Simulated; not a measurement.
CsCl in the rocksalt structure (r2SCAN geometry), in the program:

```
CELL_PARAMETERS angstrom
0.00000 3.50229 3.50229
3.50229 0.00000 3.50229
3.50229 3.50229 0.00000
ATOMIC_POSITIONS crystal
Cs 0.00000 0.00000 0.00000
Cl 0.50000 0.50000 0.50000
```

G0W0@PBE with 471 empty bands, a screening cutoff of 180 eV and a 4×4×4 mesh (PAW, contour deformation) gives 7.468 eV over the mesh points, from a PBE gap of 4.925 eV; it sums over 479 bands with 459 plane waves in the screening and a wave cutoff of 420 eV. The G0W0 figures hold for the stated bands, cutoff and mesh and aren't extrapolated. No spin polarisation and no zero-point or thermal motion; the cell was built from a prototype and may be hypothetical.

**Question.** Estimate the gap with starting point PBE0.

**Answer.** 8.270 eV (+0.802 eV), from a Kohn-Sham gap of 6.912 eV.

**Question.** Estimate the gap with frequency model Godby-Needs pole.

**Answer.** 7.450 eV (-0.018 eV), from a Kohn-Sham gap of 4.925 eV.

**Question.** Estimate the gap with starting point r2SCAN, with them a wave cutoff of 500 eV.

**Answer.** 7.780 eV (+0.312 eV), from a Kohn-Sham gap of 5.486 eV.

**Question.** Estimate the gap with potentials of the kind norm-conserving, with them a wave cutoff of 789 eV.

**Answer.** 7.472 eV (+0.004 eV), from a Kohn-Sham gap of 4.924 eV.

Spin-orbit coupling is left out.

Run times: 5 timed runs behind this (inputs of 2 atoms) needed 6 to 20 s of wall time each (median 6.6 s), on one NVIDIA H100 GPU, with 2 threads of AMD EPYC 7R13 (Zen 3). The hosts were shared, and the program was a development build.
